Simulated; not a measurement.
Computed with DFT PBE, scalar-relativistic, plane waves, PAW. Settings: cutoff 420 eV, Γ-centred meshes spaced at most about 0.3 Å⁻¹, and about 0.25 Å⁻¹ or finer for metals (2π included), Gaussian smearing. Collinear spin in cells that started with moments and kept them past the coarse steps, no spin elsewhere.

All energies are static (0 K, no zero-point motion).

Two forms of MgNi2S3 were relaxed alike.

A. (no spin)

```
Mg Ni S
1.0
     3.49595    0.00000    0.00000
    -1.74797    3.02758    0.00000
     0.00000    0.00000    8.33531
Mg Ni S
1 2 3
Direct
  0.00000 0.00000 0.50000
  0.66667 0.33333 0.83688
  0.33333 0.66667 0.16312
  0.33333 0.66667 0.69407
  0.66667 0.33333 0.30593
  0.00000 0.00000 0.00000
```

B. (site moments Ni -0.9 (×2), 0.9 (×2); S -0.1 (×2), 0.1 (×2) μB)

```
Mg Ni S
1.0
     3.54948    0.00000    0.00000
    -1.77474    3.07394    0.00000
     0.00000    0.00000   16.61762
Mg Ni S
2 4 6
Direct
  0.00000 0.00000 0.50000
  0.00000 0.00000 0.00000
  0.00000 0.00000 0.82886
  0.00000 0.00000 0.32886
  0.00000 0.00000 0.17114
  0.00000 0.00000 0.67114
  0.33333 0.66667 0.90470
  0.33333 0.66667 0.25000
  0.33333 0.66667 0.59530
  0.66667 0.33333 0.09530
  0.66667 0.33333 0.40470
  0.66667 0.33333 0.75000
```

**Question.** Which would you expect to be lower, and how large is the difference?

**Answer.** B is lower, by 55 meV/atom. A has Mg and Ni ordered on rock salt sites, space group P-3m1 (No. 164), 14.7 Å³/atom and no gap on its mesh; B has Mg and Ni ordered on nickel arsenide sites, space group P6_3/mmc (No. 194), 15.1 Å³/atom and a gap of 0.28 eV. Counting S atoms around Mg and Ni (those within 1.25 times the shortest such distance or 1.15 times the sum of covalent radii), A and B both have Mg 6, Ni 6. Their magnetic states differ too, which can make part of the margin. Both come from invented guesses.

Kohn–Sham gaps at this level usually fall short of measured ones. No Hubbard U is applied to the 3d shell of Ni. The magnetic state reached may not be the lowest. Trial moments died out on the coarse mesh in P-3m1; another magnetic start might hold. With atoms moved at random, P-3m1 came back. Other cells relaxed within their symmetry can be saddle points. Some candidate types were left out of the draw beforehand, so a known form may be missing.

Wall-clock times, where recorded: PBE single point (6 atoms), 11 s; PBE cell relaxation (2 runs, 6 to 12 atoms), 90 s to 8.8 min each. They ran on one thread of Arm Neoverse V2. Launch command: `dft run input.yaml --threads 1 --pin off --max-ram 2560MiB --backend cpu --events-out ev --progress --plain --runs-dir out`. The times give a sense of scale, and aren't a controlled comparison. The hosts were shared, and the program was a development build.
